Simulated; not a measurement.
**Cd2Re: from a trial structure to a relaxed crystal**

Theory: DFT PBE, scalar-relativistic, plane waves, PAW. Cutoff 420 eV, Γ-centred k mesh, Gaussian smearing, no spin polarisation in the final step.

Cd2Re was placed on the cubic Laves (C15) structure type (Fd-3m, No. 227), with Re in place of Mg, Cd in place of Cu, at a guessed volume.

```
CELL_PARAMETERS angstrom
0.00000 3.97097 3.97097
3.97097 0.00000 3.97097
3.97097 3.97097 0.00000
ATOMIC_POSITIONS crystal
Cd 0.62500 0.62500 0.62500
Cd 0.12500 0.62500 0.62500
Cd 0.62500 0.62500 0.12500
Cd 0.62500 0.12500 0.62500
Re 0.00000 0.00000 0.00000
Re 0.25000 0.25000 0.25000
```

Cell and atoms relax at zero pressure; the relaxation can't lower the symmetry of the start. After a coarse first stage the cell is made exact in the group found at 0.06 Å.

The zero of energy is the elements' standard structures at the same level; no fitted shifts are applied.

(1) Describe the relaxed structure.

(2) What are its volume, energy, density and gap?

Results:

(1) It keeps Fd-3m (No. 227). The result has the cubic Laves (C15) structure. Conventional cell: a = 7.587 Å. Cd is coordinated by 6 Cd at 2.68 Å and 6 Re at 3.15 Å; around Re lie 12 Cd at 3.15 Å and 4 Re at 3.29 Å.

```cif
data_structure
_symmetry_space_group_name_H-M 'Fd-3m:1'
_symmetry_Int_Tables_number 227
_cell_length_a 7.5871
_cell_length_b 7.5871
_cell_length_c 7.5871
_cell_angle_alpha 90.000
_cell_angle_beta 90.000
_cell_angle_gamma 90.000
_cell_volume 436.74
loop_
_atom_site_label
_atom_site_type_symbol
_atom_site_symmetry_multiplicity
_atom_site_Wyckoff_symbol
_atom_site_fract_x
_atom_site_fract_y
_atom_site_fract_z
_atom_site_occupancy
Cd1 Cd 16 c 0.12500 0.12500 0.12500 1
Re1 Re 8 b 0.00000 0.00000 0.50000 1
```

(2) The volume per atom is 18.20 Å³. The density is 12.50 g/cm³ and the energy over the elements is 1.08 eV/atom. The gap on the 8×8×8 mesh is 0 eV (a metal).

The final run used a 8×8×8 mesh on its 6-atom cell and 0.10 eV smearing. The k mesh leaves about 4 meV/atom of noise in metals. Spin–orbit coupling is left out. A later test with randomly moved atoms lowered the energy by 609 meV/atom on a coarse mesh, so it isn't stable against such moves and is likely a saddle point held by symmetry.

Cost: 6 runs of about 17 core-minutes in all, on Intel Xeon 6975P-C (Granite Rapids) (shared hosts).